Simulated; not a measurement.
## Al3GaO6: competing structures

All numbers below come from an electronic-structure code, DFT PBE, scalar-relativistic, plane waves, PAW. Settings: cutoff 420 eV, Γ-centred meshes spaced at most about 0.3 Å⁻¹ (2π included), Gaussian smearing. No spin polarisation.

Energies over the elements count from the elements' standard structures at the same level (O₂ as a molecule), with no fitted energy shifts.

All energies are static (0 K, no zero-point motion). The comparison covers the computed candidates alone. Kohn–Sham gaps at this level usually fall short of measured ones.

Invented guesses were relaxed alike, and ends that match in structure were merged. ΔE counts from the first row. Coordination counts O atoms around Al and Ga (those within 1.25 times the shortest such distance or 1.15 times the sum of covalent radii; a plus sign parts nearer from farther groups; a slash parts the counts of unlike sites). The ends were matched against large subsets of the Crystallography Open Database and the Materials Project, so a missing match doesn't prove that a structure is unreported.

```csv
#,reached from,type and space group,atoms,Å³/atom,coordination,ΔE (meV/atom),gap on mesh (eV),in databases,checks
1,Al and Ga ordered on corundum sites,R3 (No. 146),10,9.1,"Al 6, Ga 3+3",0,4.56,no match,no imaginary mode on a 2×2×2 q mesh
2,Al/Ga ordered on a cell of Ga2O3,Cm (No. 8),10,10.0,"Al 4/6, Ga 6",7,3.69,no match,no imaginary mode at Γ (other wave vectors untested)
3,"Al/Ga ordered on a cell of Al2O3, changed on relaxing",Pm (No. 6),10,13.2,"Al 4/5, Ga 5",32,3.15,no match,"phonons real on a 1×4×1 q mesh, imaginary between its points (to 21i cm⁻¹, which can come from the interpolation)"
```

The lowest: Space group R3 (No. 146), trigonal, a = 4.871 Å, c = 13.244 Å. Al on its first site is surrounded by 6 O at 1.88–1.99 Å; around Al on its second site lie 3 O at 1.88 Å and 3 O at 2.00 Å; Al on its third site is surrounded by 6 O at 1.88–1.98 Å; Ga is surrounded by 3 O at 1.93 Å and 3 O at 2.12 Å; O on its first site is surrounded by 3 Al at 1.88–2.00 Å and 1 Ga at 1.93 Å; 1 more site not described. Its energy over the elements is −2.676 eV/atom. It lies below the elements, which doesn't yet make it stable against other compounds or structures. An observed structure of this formula, if there is one, may be missing.

```xyz
10
Lattice="2.4356 1.4062 4.4147 -2.4356 1.4062 4.4147 0.0000 -2.8124 4.4147" Properties=species:S:1:pos:R:3 pbc="T T T"
Al    0.0000    0.0000    1.9597
Al    0.0000    0.0000    4.6823
Al    0.0000    0.0000   11.2440
Ga    0.0000    0.0000    8.4950
O    -0.7864   -1.5818    7.7237
O    -0.9767    1.4720    7.7237
O     1.7631    0.1099    7.7237
O     0.7430    1.4898    5.5562
O     0.9187   -1.3883    5.5562
O    -1.6617   -0.1014    5.5562
```

The second: Space group Cm (No. 8), monoclinic, a = 12.095 Å, b = 2.983 Å, c = 5.720 Å, β = 103.7°. Al on its first site has 6 O at 1.90–2.04 Å; around Al on its second site lie 4 O at 1.77–1.82 Å; around Ga lie 6 O at 1.95–2.08 Å; around O on its first site lie 2 Al at 1.78 Å and 1 Al at 1.91 Å; 6 more sites not described. Counting O atoms around Al and Ga, the first has Al 6, Ga 3+3 and the second has Al 4/6, Ga 6. Shaken at random and relaxed again, row 1 came back. Shaken at random and relaxed again, row 2 came back. Shaken at random and relaxed again, row 3 came back. Cells without such a test can be saddle points.

```
CELL_PARAMETERS angstrom
6.04727 -1.49130 0.00000
6.04727 1.49130 0.00000
-1.35390 0.00000 5.55737
ATOMIC_POSITIONS crystal
Al 0.65667 0.65667 0.31392
Al 0.09203 0.09203 0.79711
Al 0.91273 0.91273 0.20781
Ga 0.34297 0.34297 0.68386
O 0.49476 0.49476 0.25759
O 0.51030 0.51030 0.74552
O 0.16991 0.16991 0.56169
O 0.82422 0.82422 0.42287
O 0.83878 0.83878 0.90050
O 0.15763 0.15763 0.10913
```

Some candidate types were left out of the draw beforehand, so a known form may be missing.

The corundum-derived ordering is the lowest and densest of the three, but its lead over the Ga2O3-type cell is only 7 meV/atom. The parent oxides have differing site preferences: Al3+ favours octahedral sites in close-packed oxygen, whereas the slightly larger Ga3+ readily accepts tetrahedral ones, helped by its more covalent bonding to oxygen.

The second structure runs against that preference, with Al on the tetrahedral sites and Ga on an octahedral one, so the preference doesn't explain the near-tie. In monoclinic aluminium gallium oxides, Ga is known to favour the tetrahedral site, so exchanging it with a tetrahedral Al would probably lower the energy. The small difference therefore ranks two particular orderings and doesn't settle which framework is preferred at this composition.

The gap narrows from row to row as the volume per atom grows. The valence edge should be mainly O 2p and the conduction edge cation s mixed with O states, so the change probably reflects altered cation–oxygen coupling and band widths, not composition.
